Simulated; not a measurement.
Theory: DFT PBE, scalar-relativistic, plane waves, PAW. All cells share a 420 eV cutoff and Γ-centred k meshes spaced about 0.3 Å⁻¹ or finer (0.25 for metals, 2π included). No spin polarisation.

Temperature and zero-point effects are left out.

Two relaxed structures of B3As4:

1.

Space group P-3m1 (No. 164). a = 3.407 Å, b = 3.407 Å, c = 10.549 Å, α = 90.00°, β = 90.00°, γ = 120.00°
| atom | site | symmetry | x | y | z |
| --- | --- | --- | --- | --- | --- |
| B | 2c | 3m. | 0.0000 | 0.0000 | 0.0827 |
| B | 1b | -3m. | 0.0000 | 0.0000 | 0.5000 |
| As | 2d | 3m. | 0.3333 | 0.6667 | 0.3898 |
| As | 2d | 3m. | 0.6667 | 0.3333 | 0.8514 |

2.

Space group R-3m:H (No. 166). a = 3.361 Å, b = 3.361 Å, c = 34.967 Å, α = 90.00°, β = 90.00°, γ = 120.00°
```csv
atom,site,symmetry,x,y,z
B,3a,-3m,0.0000,0.0000,0.0000
B,6c,3m,0.6667,0.3333,0.8938
As,6c,3m,0.0000,0.0000,0.8824
As,6c,3m,0.0000,0.0000,0.7002
```

**Question.** Which form is favoured at zero pressure, and by what margin per atom?

**Answer.** Cell 1 is lower, by 215 meV/atom. Cell 1 has space group P-3m1 (No. 164), 15.2 Å³/atom and no gap on its mesh; cell 2 has space group R-3m (No. 166), 16.3 Å³/atom and no gap. Cell 1 holds B–B pairs (shortest 1.75 Å) and As–As pairs (shortest 2.54 Å); in cell 2 the shortest B–B distance is 3.36 Å and the shortest As–As distance is 3.04 Å. Even the lower one lies +0.30 eV/atom against the reference forms of the elements (uncorrected), so neither is stable at this level. In cell 1, B on a site of symmetry 3m is surrounded by 1 B at 1.75 Å and 3 As at 2.09 Å; B on a site of symmetry -3m is surrounded by 6 As at 2.29 Å; As on its first site has 3 B at 2.29 Å and 1 As at 2.54 Å; 1 more site not described. In cell 2, B on a site of symmetry -3m has 6 As at 2.27 Å; around B on a site of symmetry 3m lie 3 As at 1.98 Å; As on its first site has 3 B at 1.98 Å; 1 more site not described. Both come from trial cells of a structure search, whose lowest cell (Cm, 15.3 Å³/atom) lies 119 meV/atom below the lower of the two.

Weakly bound directions are ill-defined at this level, which has no dispersion term (R-3m), and this can change margins and order among such cells. In P-3m1, R-3m an odd number of electrons in the primitive cell allows no gap without spin; a larger cell or a magnetic state could open one. With atoms moved at random, cell 1 (by 119 meV/atom) fell into a lower structure. Cell 2 had no clear such test and can be a saddle point. Some types were kept out of the candidates beforehand, so the set may lack a known form.

Wall time of the runs, where recorded: PBE cell relaxation (3 runs, 7 atoms), 59 s to 4.4 min each on one thread; PBE phonon run, 15 min on 3 threads. They ran on Intel Xeon Platinum 8375C (Ice Lake). Launch command of the longest: `dft run input.yaml --threads 3 --pin off --max-ram 7680MiB --backend cpu --events-out ev --progress --plain --runs-dir out`. This isn't a like-for-like benchmark. The hosts were shared, so the times are rough. The program was a development build.
